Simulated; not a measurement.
An input:

```yaml
crystal:
  lattice:
    - [3.1298764661, 0.0, 0.0]
    - [0.0, 3.1298764661, 0.0]
    - [0.0, 0.0, 3.1298764661]
  atoms:
    - { symbol: Sb, position: [0.0, 0.0, 0.0] }
hamiltonian:
  xc: rpbe
  pseudopotentials:
    kind: paw
    paw:
      Sb: "pseudopotentials/Sb.paw"
basis:
  ecutwfc: 420
  fft_grid_basis: typed
kpoints:
  mp_grid: { grid: [16, 16, 16], shift: [0, 0, 0] }
magnetization:
  spin_polarized: false
scf:
  occupations: { method: fermi_dirac, width: 0.1 }
```

Output

```
Engine: dft, x86_64-unknown-linux-gnu
Pseudopotentials: kind: paw
Pseudopotential: Sb, paw, valence charge 15, recommended cutoff 420 eV (normal) 
Functional definition: RPBE
  parameter kappa = 0.804
  parameter beta = 0.06672455060314922
  exchange = rpbe_x(kappa = kappa, mu = beta*pi^2/3)
  correlation = pbe_c(beta = beta)
Crystal: 1 atoms, lattice volume = 30.661 Å³
Basis set: ecut = 420 eV, 619 PW (Γ)
Bands: 12, of which v1, the nominal top of the filled ones, is band 8 counted from 1 (7 counted from 0)
Symmetry: 48 space group operations
Space group: Pm-3m (ITA 221), of the structure as read, at distance tolerance 3.1e-5 Å
k-points: 165 of 4096
Non-local potential: Sb, projectors of the file, l = 0: 2, l = 1: 2, l = 2: 2, l = 3: 2
PAW form: soft (Blöchl's): semilocal exchange-correlation on the pseudo side does not see the compensation charge
PAW frozen core: Sb, regenerated for the run's functional, and the local potential with it (the file was generated under x = pbe(κ = 0.804, μ = 0.2195149727645171), c = pbe(β = 0.06672455060314922))
PAW one-centre angular grid: Sb, 590 points (default); XC on 64 Gauss nodes
Initial density: superposition of atomic densities (neutral atoms: chi_scale 0, normalization atom), corrected by the library's trained network
Initial wavefunctions: pseudopotential atomic-orbital guess
Functional: x = rpbe, c = pbe(β = 0.06672455060314922)
SCF iter   1: F=—  HF=-6493.131877 eV  |F-HF|=—  |Δ(HF+E_count)|=         —  Δρ=2.54e-3  dr2=7.23e-4  ethr=1.77e-3  ⟨swp⟩=5.2  Hψ=11673  notcnv=0
SCF iter   2: F=—  HF=-6493.130989 eV  |F-HF|=—  |Δ(HF+E_count)|=   8.88e-4  Δρ=1.24e-3  dr2=1.89e-4  ethr=4.82e-6  ⟨swp⟩=2.5  Hψ=4578  notcnv=0
SCF iter   3: F=—  HF=-6493.131045 eV  |F-HF|=—  |Δ(HF+E_count)|=   5.62e-5  Δρ=2.76e-4  dr2=1.16e-5  ethr=1.26e-6  ⟨swp⟩=1.9  Hψ=2166  notcnv=0
SCF iter   4: F=—  HF=-6493.131048 eV  |F-HF|=—  |Δ(HF+E_count)|=   2.06e-6  Δρ=2.82e-5  dr2=3.02e-7  ethr=7.74e-8  ⟨swp⟩=2.0  Hψ=3129  notcnv=0
iter 5 did not close the SCF: its close was put off for the readings that it lacked (scf_convergence_deferred on its scf_iter line)
SCF iter   5: F=-6493.131049 eV  HF=-6493.131049 eV  |F-HF|=5.33e-9  |Δ(HF+E_count)|=   1.01e-6  Δρ=8.15e-6  dr2=1.33e-8  ethr=2.01e-9  ⟨swp⟩=3.0  Hψ=3177  notcnv=0
SCF iter   6: F=-6493.131049 eV  HF=-6493.131049 eV  |F-HF|=1.85e-10  |Δ(HF+E_count)|=   4.07e-9  Δρ=4.95e-7  dr2=4.48e-11  ethr=8.90e-11  ⟨swp⟩=1.0  Hψ=5846  notcnv=0
SCF 1 converged in 6 iterations: F = -6493.131049 eV  dr2 = 4.48e-11
SCF converged after 6 iterations
Free energy (F): -6493.131049 eV
Harris-Foulkes:  -6493.131049 eV  (|F-HF|=1.85e-10)
Internal energy: -6493.113985 eV  (E = F + TS)
E sigma→0 (E₀):  -6493.122517 eV
Entropy (-TS):   -0.017064 eV (-17.064 meV/atom)
Fermi energy:    9.664319 eV
--- Per-component energies (eV) ---
  E_band       = -171.434414
  E_kinetic    = 205.750764
  E_local      = -1589.976145  (includes V_loc(G=0)·N_el)
  E_nonlocal   = 361.522311
  E_hartree    = 720.352191
  E_xc         = -138.176133
  E_vxc        = -95.475492  (∫ρ·V_xc dr)
  E_paw        = -4584.049941  (= ΣΔE_a)
  E_vpaw       = -493.960196  (= ΣTr[D̂ρ^β])
  E_aug_tail   = -0.000001  (compensation charges beyond the density's cutoff)
  E_ewald      = -1468.527210
  E_core_change = -0.009821  (= ΣΔE_core)
  E_smearing   = -0.017064  (= −TS)
  E_closure    = 0.000000  (closes the sum)
  Σ components = -6493.131049   (vs F -6493.131049, Δ=0.00e0)
```

Launched by

```sh
dft run input.yaml --threads 2 --pin off --max-ram 5120MiB --backend cpu --events-out ev --progress --plain --runs-dir out
```

On 2 threads of AMD EPYC 7571 (shared host) this took about 4.2 s of wall time and 7.8 s of CPU time.
